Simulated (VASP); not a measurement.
ZnSnN2:

```
Zn Sn N
1.0
     3.38005    0.00000    0.00000
    -1.69003    2.92721    0.00000
     0.00000    0.00000    6.97255
Zn Sn N
1 1 2
Direct
  0.00000 0.00000 0.42256
  0.33333 0.66667 0.97573
  0.66667 0.33333 0.16159
  0.00000 0.00000 0.80612
```

The cell was built by a generator and needn't be a form met in nature.

- Program: VASP 6.6.1
- Task: relaxation of cell and atoms
- Functional: PBE
- Potentials or basis: VASP PAW PBE potentials, release 64 (Zn, Sn_d, N)
- Cutoff: 520 eV
- k mesh: 5 × 5 × 3
- Occupations: gaussian, width 0.15 eV
- Spin: no spin polarisation

At the start: pressure -16.1 GPa; volume 17.25 Å³/atom.

Where does the relaxation end?

Over 14 steps the energy falls by 678.1 meV/atom and the volume is 12.61 Å³/atom (-26.9 %); space group P3m1 (No. 156, to 0.05 Å).

Step by step:
```
step  energy change (eV)  largest force (eV/Å)  pressure (GPa)  volume (Å³)
   1              0.0000                0.9096          -16.07        68.99
   2             -1.5567                3.5014            5.21        52.89
   3             -1.5599                3.5808            6.59        52.49
   4             -2.3413                2.2777           13.18        47.89
   5             -2.3402                2.2547           14.17        47.81
   6             -2.6166                0.5605           -6.03        52.95
   7             -2.6391                0.6700           -2.72        51.69
   8             -2.7027                0.2788           -1.94        51.09
   9             -2.7087                0.2255           -0.63        50.76
  10             -2.7092                0.2113           -1.73        50.85
  11             -2.7092                0.1918           -0.78        50.83
  12             -2.7122                0.0899           -0.10        50.46
  13             -2.7122                0.0778            1.08        50.33
  14             -2.7122                0.0493           -0.50        50.42
```

Final structure:
```
Zn Sn N
1.0
     3.26687    0.00000    0.00000
    -1.63344    2.82919    0.00000
     0.00000    0.00000    5.45524
Zn Sn N
1 1 2
Direct
  0.00000 0.00000 0.41644
  0.33333 0.66667 0.95930
  0.66667 0.33333 0.21608
  0.00000 0.00000 0.77419
```

Caveat: the k mesh is coarse (spacing up to 0.43 Å⁻¹), so the values aren't converged; the volume moved by over 15 % at a fixed basis, so the end points are rough.

The PBE cell relaxation behind this (4 atoms in its input) took 28 s of wall time on 2 MPI ranks of Intel Xeon 6975P-C (Granite Rapids). Command: `mpirun -np 2 vasp_std > vasp.out`. The host was shared, so the time is rough.
